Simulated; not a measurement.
# Formation energy of CsCl-type BaZn

Method: r²SCAN, scalar-relativistic; no spin polarisation; PAW, 500 eV, Γ-centred 8×8×8 mesh, 0.05 eV Gaussian smearing; PAW files: the program's generated set soft_2.

The start was a prototype's sites filled with these elements, not a measured cell.

The structure is cubic, space group Pm-3m (No. 221). Conventional cell: a = 4.073 Å, b = 4.073 Å, c = 4.073 Å, α = 90.00°, β = 90.00°, γ = 90.00°. Ba (site symmetry m-3m) has 8 Zn at 3.53 Å as nearest neighbours. Zn (site symmetry m-3m) is surrounded by 8 Ba at 3.53 Å. (Neighbours are counted to 15 % beyond the shortest distance.)

The elements were computed in their standard states with the same datasets, cutoff and functional. Total energies depend on the potentials used, so only differences within one code and one set of settings carry meaning.

Energy of the relaxed cell (2 atoms, smearing extrapolated to zero): -9290.444 eV. Elements, in eV/atom: Ba -5964.460, Zn -3325.674.

Q: What is the formation energy?

A: [-9290.444 − (1 × -5964.460 + 1 × -3325.674)] / 2 = -0.15 eV/atom, or -15 kJ per mole of atoms.

The value is for 0 K, without zero-point energy. A negative value shows stability against the elements alone, not against other compounds or structures.

No spin–orbit coupling, a notable omission for heavy elements.

Timing: the r2SCAN single point behind this (2 atoms in its input) took 15 s of wall time on 2 threads of Arm Neoverse V2, with a peak memory of 0.48 GiB. The command was `dft run input.yaml --threads 2 --pin off --max-ram 2662MiB --backend cpu --events-out ev --progress --plain --runs-dir out`. The host was shared with other jobs. The program was a development build.
